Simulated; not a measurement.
Theory: DFT PBE, scalar-relativistic, plane waves, PAW. Settings: cutoff 420 eV, Γ-centred meshes spaced at most about 0.3 Å⁻¹, and about 0.25 Å⁻¹ or finer for metals (2π included), Gaussian smearing. No spin polarisation in the final relaxations.

All energies are static (0 K, no zero-point motion).

Two forms of LiZrN were relaxed alike.

A.

```xyz
3
Lattice="3.5755 0.0000 0.0000 -1.7878 3.0965 0.0000 0.0000 0.0000 5.2170" Properties=species:S:1:pos:R:3 pbc="T T T"
Li    0.0000    2.0643    0.0000
Zr    1.7878    1.0322    2.6085
N     0.0000    0.0000    2.6085
```

B.

```xyz
6
Lattice="4.1119 0.0000 0.0000 0.0000 4.1119 0.0000 0.0000 0.0000 6.2524" Properties=species:S:1:pos:R:3 pbc="T T T"
Li    0.0000    0.0000    4.6893
Li    0.0000    0.0000    1.5631
Zr    2.0560    2.0560    0.0000
Zr    2.0560    2.0560    3.1262
N     2.0560    0.0000    3.1262
N     0.0000    2.0560    0.0000
```

Question: Which would you expect to be lower, and how large is the difference?

Answer: A is lower, by 0.42 eV/atom. A has space group P-6m2 (No. 187), 19.3 Å³/atom and no gap on its mesh; B has space group P4_2/mmc (No. 131), 17.6 Å³/atom and no gap. Counting N atoms around Li and Zr (those within 1.25 times the shortest such distance or 1.15 times the sum of covalent radii, 1.27 where that leaves under three; the shortest distance is added where it exceeds 1.18 times the sum of covalent radii), A has Li 6 from 3.3 Å, Zr 3 and B has Li 4 from 2.6 Å, Zr 2. The lower one is the more open, so pressure narrows the difference. In A, Li is surrounded by 6 N at 3.33 Å, 6 Zr at 3.33 Å and 6 Li at 3.58 Å; Zr has 3 N at 2.06 Å, 6 Li at 3.33 Å and 6 Zr at 3.58 Å; around N lie 3 Zr at 2.06 Å and 6 Li at 3.33 Å. In B, Li is surrounded by 4 N at 2.58 Å, 2 Li at 3.13 Å and 8 Zr at 3.30 Å; Zr is surrounded by 2 N at 2.06 Å, 2 Zr at 3.13 Å and 8 Li at 3.30 Å; around N lie 2 Zr at 2.06 Å and 4 Li at 2.58 Å. Both come from invented guesses. A third cell relaxed alike, in P4/mmm, lies 0.43 eV/atom below the lower of the two.

A magnetic state wasn't ruled out in cells without spin, among them P4_2/mmc. Cells relaxed within their symmetry can be saddle points.

Run times: 3 of the runs behind this (PBE cell relaxation; inputs of 3 to 6 atoms) took 92 s to 2.4 min of wall time each, on one thread of Intel Xeon at 2.5 GHz (Skylake/Cascade Lake). Launch command: `dft run input.yaml --threads 1 --pin off --max-ram 2560MiB --backend cpu --events-out ev --progress --plain --runs-dir out`. The hosts were shared, and the program was a development build.
